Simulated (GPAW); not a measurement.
Set up this calculation in GPAW 26.7.0, as an ASE script.

```yaml
Task: optical spectrum
Functional: PBE
Potentials_or_basis: GPAW PAW data sets (gpaw-data 1.2.1)
Cutoff: 500 eV
Basis: pw
k_mesh: 8 × 8 × 5
Occupations: fermi-dirac, width 0.05 eV
Spin: no spin polarisation
Eta: 0.1 eV
Response_ecut: 50 eV
Scissors: 0 eV
Kernel: RPA
Maxiter: 150
Response_k_mesh: 20 × 20 × 11
Domega0: 0.05 eV
Omega2: 10 eV
Response_bands: 34
Directions: "[\"x\", \"z\"]"
Intraband: yes
```

The system is PdAu.

```
Pd Au
1.0
     3.05111    0.00000    0.00000
    -1.52556    2.64234    0.00000
     0.00000    0.00000    4.57502
Pd Au
1 1
Direct
  0.00000 0.00000 0.50000
  0.66667 0.33333 0.00000
```

The cell was built by a generator and needn't be a form met in nature.

The input as run:

run.py

```python
from ase import Atoms
from ase.dft.bandgap import bandgap
from ase.io import write
from gpaw import GPAW, PW
from gpaw.response.df import DielectricFunction

atoms = Atoms(['Pd', 'Au'],
              cell=[[3.0511124599, 0.0, 0.0],
                    [-1.52555623, 2.6423409001, 0.0],
                    [0.0, 0.0, 4.57501646]],
              scaled_positions=[[0.0, 0.0, 0.5],
                                [0.6666666667, 0.3333333333, 0.0]],
              pbc=True)

calc = GPAW(mode=PW(500),
            xc='PBE',
            kpts={'size': (8, 8, 5), 'gamma': True},
            occupations={'name': 'fermi-dirac', 'width': 0.05},
            nbands=26,
            convergence={'density': 1e-06},
            maxiter=150,
            txt='gpaw.txt')
atoms.calc = calc
energy = atoms.get_potential_energy()
calc.write('gs.gpw')
write('result.traj', atoms)
print(f'Energy: {energy:.6f} eV')
print('Fermi level:', round(calc.get_fermi_level(), 4), 'eV')
print(f'Gap: {bandgap(calc)[0]:.4f} eV, direct: {bandgap(calc, direct=True)[0]:.4f} eV')

dense = calc.fixed_density(kpts={'size': (20, 20, 11), 'gamma': True},
                           nbands=40, convergence={'bands': 34, 'eigenstates': 1e-7},
                           update_fermi_level=True, txt='dense.txt')
dense.write('dense.gpw', mode='all')

df = DielectricFunction('dense.gpw', frequencies={'type': 'nonlinear', 'domega0': 0.05, 'omega2': 10},
                        eta=0.1, ecut=50, nbands=34, rate='eta', txt='df.txt')
for direction in ['x', 'z']:
    df.get_dielectric_function(xc='RPA', direction=direction, filename=f'df_{direction}.csv')
```

Potentials or basis: GPAW PAW data sets (gpaw-data 1.2.1), pw.

Run with:

```bash
$ OMP_NUM_THREADS=1 python run.py
```

It gave:

* Band gap on the k mesh: none (metal or under the smearing width)

Caveat: the intraband term hangs on this k mesh; the long-wavelength limit can be off by several per cent where d states take part; independent-particle spectra lack excitons.

Wall time 5.1 min on 1 thread of Arm Neoverse V1 (shared host), peak memory 0.53 GiB.
